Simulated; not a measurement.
Molecular dynamics on a 1×1×1 supercell (4 atoms) of ZnSnN2 (ordering on zincblende), relaxed with r2SCAN. Forces come from r2SCAN: a Langevin thermostat at fixed volume, 100 K, steps of 3 fs. Computed, non-magnetic; the trajectory is short and the cell small, so nothing here is a converged average. The structure comes from a prototype and may be hypothetical.

```yaml
crystal:
  lattice:
    - [1.6938911213, 0.9779684949, 5.4691800204]
    - [-1.6938911213, 0.9779684949, 5.4691800204]
    - [0.0, -1.9559369897, 5.4691800204]
  atoms:
    - { symbol: Zn, position: [1.005482442, 0.005482442, 0.005482442] }
    - { symbol: Sn, position: [0.4950926466, 0.4950926466, 0.4950926466] }
    - { symbol: "N", position: [0.3722977457, 0.3722977457, 0.3722977457] }
    - { symbol: "N", position: [0.8771271659, 0.8771271659, 0.8771271659] }
kpoints:
  mp_grid: { grid: [4, 4, 4] }
hamiltonian:
  xc: r2scan
scf:
  occupations: { method: fermi_dirac, width: 0.02 }
md:
  ensemble: nvt_langevin
  temperature: 100
  timestep: 3.0
  n_steps: 20
  initial_velocities: maxwell_boltzmann
  seed: 5832
```

Run as `dft run input.yaml --threads 4 --pin off --max-ram 3686MiB --backend cpu --events-out ev --progress --plain --runs-dir out`.

Question: It ran on 4 threads of Arm Neoverse N1, on a shared host, load about 0.8 per core. About how long did it take, and what peak of host memory did it reach?

Answer: About 92 s, with a peak of 0.6 GiB.

```csv
step,t (fs),T (K),free energy F from step 0 (meV/atom),kinetic energy (meV/atom),largest force (eV/Å)
0,0,75,0.0,9.7,0.08
1,3,70,0.8,9.1,0.27
2,6,69,3.0,9.0,0.52
3,9,40,6.0,5.2,0.72
4,12,26,8.8,3.3,0.85
5,15,21,10.7,2.7,0.93
6,18,24,11.0,3.1,0.93
7,21,31,9.6,4.0,0.86
8,24,41,7.6,5.4,0.75
9,27,58,5.4,7.5,0.61
10,30,78,3.3,10.1,0.45
11,33,86,2.1,11.2,0.35
12,36,85,2.0,11.0,0.30
13,39,72,3.1,9.3,0.45
14,42,62,5.1,8.0,0.63
15,45,55,7.1,7.2,0.78
16,48,34,8.8,4.4,0.87
17,51,40,10.0,5.2,0.92
18,54,36,10.5,4.6,0.90
19,57,28,10.3,3.7,0.84
20,60,35,9.0,4.5,0.73
```

The temperature starts at 75 K, is lowest at step 5 (21 K, 15 fs) and ends at 35 K. The thermostat hasn't had time to restore it. The atoms start on their lattice sites with kinetic energy alone, so much of it first passes into potential energy. The first value is 3/4 of the setting, since velocities are drawn without the motion of the centre of mass and T is counted over all atoms. By the last step the atoms have moved 0.06 Å in the root mean square, the drift of the whole cell taken out, 0.07 Å at most.

Positions (Å) and forces (eV/Å) at step 20:
```
Zn   1.697   1.022   5.556    -0.034   0.201   0.057
Sn   0.020  -0.016   8.136    -0.508  -0.245  -0.302
N   -0.002   0.092   6.118     0.025  -0.394  -0.029
N   -0.024  -0.043  14.380     0.517   0.438   0.274
```
